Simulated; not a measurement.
# CoO: equation of state with PBE

The system is CoO.

```xyz
2
Lattice="0.0000 2.3436 2.3436 2.3436 0.0000 2.3436 2.3436 2.3436 0.0000" Properties=species:S:1:pos:R:3 pbc="T T T"
Co    0.0000    0.0000    0.0000
O     1.1718    1.1718    1.1718
```

Measurements of this composition are mostly on another form, of space group No. 225.

```yaml
Program: an electronic-structure code
Task: equation of state
Functional: PBE
Potentials_or_basis: all-electron LAPW, scalar-relativistic
Basis_error_allowed: 0.0005 eV/atom
k_mesh: 10 × 10 × 10
Occupations: fermi-dirac, width 0.05 eV
Spin: collinear spin, ferromagnetic start
Starting_moments: "[3.0, 0.0] μB"
```

| Item | Value |
| --- | --- |
| Equilibrium volume | 11.45 Å³/atom (rough: see the caveat) |
| Bulk modulus | 132 GPa (rough) |

Energy against volume, from the lowest point:
```csv
volume (Å³/atom),energy (meV/atom)
12.100,0.00
12.358,12.11
12.615,27.35
12.873,45.37
13.130,65.88
13.388,88.60
13.645,113.24
```

All runs of the series together: 5.8 min on 2 threads of Intel(R) Xeon(R) Processor @ 2.50GHz (Skylake/Cascade Lake) (shared host).

Caveat: the minimum lies near or beyond the end of the volumes run.
